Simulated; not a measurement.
**Structure search: one ZrH2Cl4 candidate**

The calculation used DFT PBE, scalar-relativistic, plane waves, PAW. Cutoff 420 eV, Gaussian smearing, Γ-centred meshes. Cell and atoms relax first on a coarse mesh, the cell is then made exact in the group found at 0.06 to 0.08 Å, and last on a converged mesh; the steps can't lower the symmetry of their start. No spin polarisation.

This trial cell of ZrH2Cl4 was written down by chemical analogy (I4/mmm, No. 139). Its size is a guess.

```cif
data_structure
_symmetry_space_group_name_H-M 'I4/mmm'
_symmetry_Int_Tables_number 139
_cell_length_a 5.0000
_cell_length_b 5.0000
_cell_length_c 11.2000
_cell_angle_alpha 90.000
_cell_angle_beta 90.000
_cell_angle_gamma 90.000
_cell_volume 280.00
loop_
_atom_site_label
_atom_site_type_symbol
_atom_site_symmetry_multiplicity
_atom_site_Wyckoff_symbol
_atom_site_fract_x
_atom_site_fract_y
_atom_site_fract_z
_atom_site_occupancy
Zr1 Zr 2 a 0.00000 0.00000 0.00000 1
H1 H 4 e 0.00000 0.00000 0.46700 1
Cl1 Cl 4 e 0.00000 0.00000 0.21000 1
Cl2 Cl 4 c 0.00000 0.50000 0.00000 1
```

Formation energies are uncorrected and refer to the elements' standard structures at the same level (Cl₂, H₂ as molecules).

Problem. Describe the relaxed structure.

Solution. The symmetry stays I4/mmm (No. 139). The volume per atom grows by 30.3 %, from 20.0 to 26.1 Å³. The shortest distance stays 0.74 Å (H–H). The end holds H–H pairs as short as in free H₂ molecules (shortest 0.74 Å). The ratio c/a of the conventional cell changes by a factor of 1.14. Conventional cell: a = 5.230 Å, c = 13.334 Å. Zr has 2 Cl at 2.36 Å and 4 Cl at 2.62 Å; H is surrounded by 1 H at 0.74 Å and 4 Cl at 2.64 Å; Cl on a site of symmetry 4mm is surrounded by 1 Zr at 2.36 Å; Cl on a site of symmetry mmm is surrounded by 2 Zr at 2.62 Å and 4 H at 2.64 Å.

```
Zr H Cl
1.0
    -2.61509    2.61509    6.66679
     2.61509   -2.61509    6.66679
     2.61509    2.61509   -6.66679
Zr H Cl
1 2 4
Direct
  0.00000 0.00000 0.00000
  0.47217 0.47217 0.00000
  0.52783 0.52783 0.00000
  0.17727 0.17727 0.00000
  0.82273 0.82273 0.00000
  0.50000 0.00000 0.50000
  0.00000 0.50000 0.50000
```

Problem. How does it come out in energy, and is it a metal?

Solution. The energy over the elements is −1.150 eV/atom and the gap on the 8×8×8 mesh of the 7-atom cell is 1.93 eV.

The last run used Gaussian smearing of 0.02 eV. No dispersion correction is applied, so the spacing and binding between layers, chains or molecules are poorly described. Kohn–Sham gaps at this level usually fall short of measured ones. With hydrogen, zero-point motion can shift formation energies by some tens of meV/atom. A structure relaxed within its symmetry needn't be a true minimum. Another cell of the same search, in P2/c, lies 186 meV/atom lower, so this cell isn't the stable form at this level.

Cost: 4 of the runs behind this (PBE cell relaxation; inputs of 7 to 14 atoms) needed 10 s to 11 min of wall time each, on one thread of Arm Neoverse V2. Launch command: `dft run input.yaml --threads 1 --pin off --max-ram 2560MiB --backend cpu --events-out ev --progress --plain --runs-dir out`. The hosts were shared, so the times are rough. The program was a development build.
